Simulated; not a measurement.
# Is this PbW₃ structure a true minimum?

Theory: DFT PBE, scalar-relativistic, plane waves, PAW. Settings: cutoff 420 eV, Γ-centred mesh 12×12×12 on the computed 4-atom cell, Gaussian smearing of 0.10 eV; no spin polarisation.

The cell below (4 atoms, Fm-3m (No. 225)) is relaxed within its symmetry. It is a trial structure, and others of PbW₃ can lie lower.

```yaml
crystal:
  lattice:
    - [0.00000, 3.28722, 3.28722]
    - [3.28722, 0.00000, 3.28722]
    - [3.28722, 3.28722, 0.00000]
  atoms:
    - { symbol: Pb, position: [0.00000, 0.00000, 0.00000] }
    - { symbol: W, position: [0.50000, 0.50000, 0.50000] }
    - { symbol: W, position: [0.25000, 0.25000, 0.25000] }
    - { symbol: W, position: [0.75000, 0.75000, 0.75000] }
```

For the test a repeat of it with 8 atoms was strained at random by about 1.5 %, the atoms were moved at random (σ = 0.15 Å), and all was relaxed without symmetry on a coarse k mesh with 0.1 eV smearing.

The k mesh leaves about 4 meV/atom of noise in metals. Spin–orbit coupling is left out.

(1) Does it come back?

Answers

(1) It returns to Fm-3m (No. 225), within 1 meV/atom of the start's energy. No instability shows in this cell, though one random start can't exclude a very soft mode.

Cost: 3 runs of about 12 core-minutes in all, on Intel Xeon Platinum 8375C (Ice Lake) (shared hosts).